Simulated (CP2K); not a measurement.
Crystal: GePd.

```
Ge Pd
1.0
     3.17167    0.00000    0.00000
     0.00000    3.17167    0.00000
     0.00000    0.00000    3.17167
Ge Pd
1 1
Direct
  0.00000 0.00000 0.00000
  0.50000 0.50000 0.50000
```

The cell was built by a generator and needn't be a form met in nature.

Base run:

| Item | Value |
| --- | --- |
| Program | CP2K 2026.2 |
| Functional | PBE |
| Potentials or basis | POTENTIAL_UZH Ge GTH-PBE-q4, Pd GTH-PBE-q18; TZV2P-MOLOPT-PBE-GTH basis |
| Density cutoff | 7483 eV |
| k mesh | 8 × 8 × 8 |
| Occupations | fermi-dirac, width 0.05 eV |
| Spin | no spin polarisation |

Its results: band gap on the k mesh none (metal or under the smearing width); pressure 1.7 GPa.

**Question.** The run is repeated on the same cell with these changes: potentials or basis from POTENTIAL_UZH Ge GTH-PBE-q4, Pd GTH-PBE-q18; TZV2P-MOLOPT-PBE-GTH basis to POTENTIAL_UZH Ge GTH-PBE-q4, Pd GTH-PBE-q18; ccGRB-D basis; basis sets from Ge TZV2P-MOLOPT-PBE-GTH-q4, Pd TZV2P-MOLOPT-PBE-GTH-q18 to Ge ccGRB-D-q4, Pd ccGRB-D-q18. What comes out?

**Answer.** Band gap on the k mesh none (metal or under the smearing width); pressure 2.7 GPa.

Caveats: the basis of atomic orbitals isn't converged, which shifts pressures, moduli and gaps.

Run times: of two timed runs behind this (inputs of 2 atoms), the shorter needed 9.7 s of wall time and the longer 39 s, on one thread of AMD EPYC 9R45 (Zen 5). Launch command: `OMP_NUM_THREADS=1 cp2k.psmp -i gepd_charges.inp -o gepd_charges.out`. The hosts were shared with other jobs.
